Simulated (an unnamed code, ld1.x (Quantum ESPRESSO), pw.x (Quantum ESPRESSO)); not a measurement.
# Mg (Z = 12): does the PAW potential hold in the solid?

| Property | Result |
| --- | --- |
| Element | Mg (Z = 12) |
| Generator | ld1.x (Quantum ESPRESSO) 7.5 |
| Type | PAW |
| Functional | PBE |
| Relativity | scalar-relativistic |
| Frozen core | [Ne] |
| Valence charge | 2 |
| Reference configuration | 3s2 3p0 |
| Partial waves | 3s (bound): rcut 2.10, rcutus 2.65 bohr; 3s channel at 1.2 Ry: rcut 2.10, rcutus 2.65 bohr; 3p (bound, empty): rcut 3.10, rcutus 4.16 bohr; 3p channel at 0.25 Ry: rcut 3.10, rcutus 4.16 bohr |
| Local potential | all-electron potential smoothed inside 2.30 bohr (lloc = -2) |
| Core correction | none |
| Augmentation charge | PSQ, inside the norm-conserving radii |

Atomic tests: cutoffs needed: 6 Ry and 6 Ry (the cutoffs (Ry, on a coarse ladder) from which the occupation-weighted sum of valence levels, in a spherical-Bessel basis at the reference potential, stays within 10 and 1 mRy of its value at 400 Ry); ghost test: no extra level below or beside the all-electron valence levels (s, p, d, f tested) (spherical-Bessel basis up to 400 Ry, 20 bohr box); configuration tests: test run stopped at test 4 of 5 (negative rho).

Crystal test: diamond Mg in pw.x 7.5, no spin, 8³ k-points, Fermi–Dirac smearing 0.01 Ry, cutoffs 40/320 Ry. The reference is all-electron LAPW (unnamed code) with the same functional, mesh and smearing; V0 and B0 come from Birch–Murnaghan fits to the pressures at five volumes. Errors are pseudo minus all-electron; Δ is the rms difference of the E(V) curves that follow from these fits, minima aligned, over ±6 % about the mean V0. Mesh and smearing are coarse, so the numbers serve the comparison and aren't converged zero-temperature values; the lattice is a test structure that the element need not adopt.

| V (Å³/atom) | P all-electron (GPa) | P pseudo (GPa) |
| --- | --- | --- |
| 38.538 | 0.59 | 0.79 |
| 39.552 | 0.27 | 0.45 |
| 40.566 | -0.01 | 0.14 |
| 41.580 | -0.26 | -0.12 |
| 42.594 | -0.48 | -0.35 |

All-electron: a0 = 6.869 Å (V0 = 40.52 Å³/atom), B0 = 10.6 GPa.

Pseudopotential: mean pressure error (GPa): +0.16; a0 (Å): 6.903; a0 error (%): +0.48; B0 error (%): +0.2; Δ (meV/atom): 1.4. The largest radius (4.16 bohr) exceeds half the bond length (2.81 bohr), so the spheres overlap, which is one possible source of error among others. This is a poor potential for the solid. Atomic configuration tests: test run stopped at test 4 of 5 (negative rho).

Problem. At the middle volume, how do free energy and pressure move when the wave cutoff is lowered (ecutrho held at 320 Ry)?

Solution.

```tsv
cutoff (Ry)	shift of F (meV/atom)	shift of P (GPa)
18	+0.1	+0.00
24	+0.0	+0.00
32	+0.0	+0.00
```

The 8 pw.x runs together took about 67 s on one core of a shared server CPU.
